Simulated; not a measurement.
Method: DFT PBE, scalar-relativistic, plane waves, PAW. All cells share a 420 eV cutoff and Γ-centred k meshes spaced at most about 0.3 Å⁻¹ (about 0.25 or finer for metals, 2π included). No spin polarisation in the final relaxations.

These are static total energies at zero pressure.

Two relaxed structures of Ca2Se:

A.

```
Ca Se
1.0
     4.01998    0.00000    0.00000
    -2.00999    3.48140    0.00000
     0.00000    0.00000    7.18367
Ca Se
2 1
Direct
  0.33333 0.66667 0.74367
  0.33333 0.66667 0.25633
  0.00000 0.00000 0.00000
```

B.

```
Ca Se
1.0
    -3.50378    3.50378    3.66282
     3.50378   -3.50378    3.66282
     3.50378    3.50378   -3.66282
Ca Se
4 2
Direct
  0.19123 0.69123 0.88246
  0.69123 0.80877 0.50000
  0.80877 0.30877 0.11754
  0.30877 0.19123 0.50000
  0.75000 0.75000 0.00000
  0.25000 0.25000 0.00000
```

Question: Which is lower in energy, and by how much?

Answer: A is lower, by 45 meV/atom. A has space group P-6m2 (No. 187), 33.5 Å³/atom and no gap on its mesh; B has space group I4/mcm (No. 140), 30.0 Å³/atom and no gap. Counting Se atoms around Ca (those within 1.25 times the shortest such distance or 1.15 times the sum of covalent radii), A has Ca 3 and B has Ca 4. The lower one is the more open, so pressure narrows the difference. Both come from invented guesses. A third cell relaxed alike, in P-3m1, lies 119 meV/atom below the lower of the two.

Cells relaxed within their symmetry can be saddle points; a later kick test found a lower structure for Ca2Se P-6m2.

Cost: 3 of the runs behind this (PBE cell relaxation; inputs of 3 to 6 atoms) took 27 to 60 s of wall time each, on one thread of Intel Xeon Platinum 8488C (Sapphire Rapids). Launch command: `dft run input.yaml --threads 1 --pin off --max-ram 2560MiB --backend cpu --events-out ev --progress --plain --runs-dir out`. The hosts were shared, and the program was a development build.
